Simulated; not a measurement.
How well defined is a computed U? Ac2O3 by linear response

```
Ac O
1.0
     4.08272    0.00000    0.00000
    -2.04136    3.53574    0.00000
     0.00000    0.00000    6.29160
Ac O
2 3
Direct
  0.33333 0.66667 0.24495
  0.66667 0.33333 0.75505
  0.00000 0.00000 0.00000
  0.33333 0.66667 0.64457
  0.66667 0.33333 0.35543
```

Plane waves and PAW, scalar-relativistic (no spin–orbit coupling), 6×6×4 k-mesh, space group P-3m1; spin: none. U acts on the Ac 5f shell and is computed by perturbation theory on the q mesh given, once or until it repeats.

(1) Which U does each protocol give?

Answers

(1) 
| functional | mode | start | q mesh | projectors | cutoff (eV) | U (eV) | occupation in the last response cycle | gap with U |
| --- | --- | --- | --- | --- | --- | --- | --- | --- |
| PBE | one shot | U = 0 | 2×2×2 | all electron orthogonalised atomic | 600 | Ac 5f: 1.27 | 0.59 | 3.61 eV |
| PBE | self-consistent | U = 0 | 2×2×2 | all electron orthogonalised atomic | 600 | Ac 5f: 1.18 | 0.55 | 3.61 eV |
| PBEsol | self-consistent | U = 0 | 2×2×2 | all electron orthogonalised atomic | 600 | Ac 5f: 1.18 | 0.55 | 3.45 eV |
| PBE | one shot | U = 0 | 2×2×2 | orthogonalised atomic | 600 | Ac 5f: 1.25 | 0.60 | 3.61 eV |

U is the difference of the inverse responses of the shell's occupation to a shift of its level, χ0⁻¹ − χ⁻¹. For the run that gives 1.25 eV: 1/(-0.09408) − 1/(-0.08416) = -10.63 + 11.88 = 1.25 eV. χ0 is the response at fixed potentials; the self-consistent χ is smaller in size, because the electrons' repulsion opposes the change. With all else alike, changing the projectors from all electron orthogonalised atomic to orthogonalised atomic moves U by -0.02 eV; changing the functional from PBE to PBEsol leaves U the same to 0.01 eV; changing the mode from one shot to self-consistent moves U by -0.09 eV. Of 5 runs of this kind 1 is left out: 1 repeats the settings of a row above.

Caveats: a shell that carries U holds about half an electron or less, so its U is sensitive to the projectors and mainly moves empty levels; the cell was built from a structure type's sites at the measured volume; the q mesh wasn't varied.

Cost: 4 timed runs behind this (inputs of 5 atoms) took 25 to 74 s of wall time each, on 8 threads of Arm Neoverse V2. Launch command: `dft run input.yaml --threads 8 --pin off --max-ram 12288MiB --backend cpu --events-out ev --progress --plain --runs-dir out`. The hosts were shared, and the program was a development build.
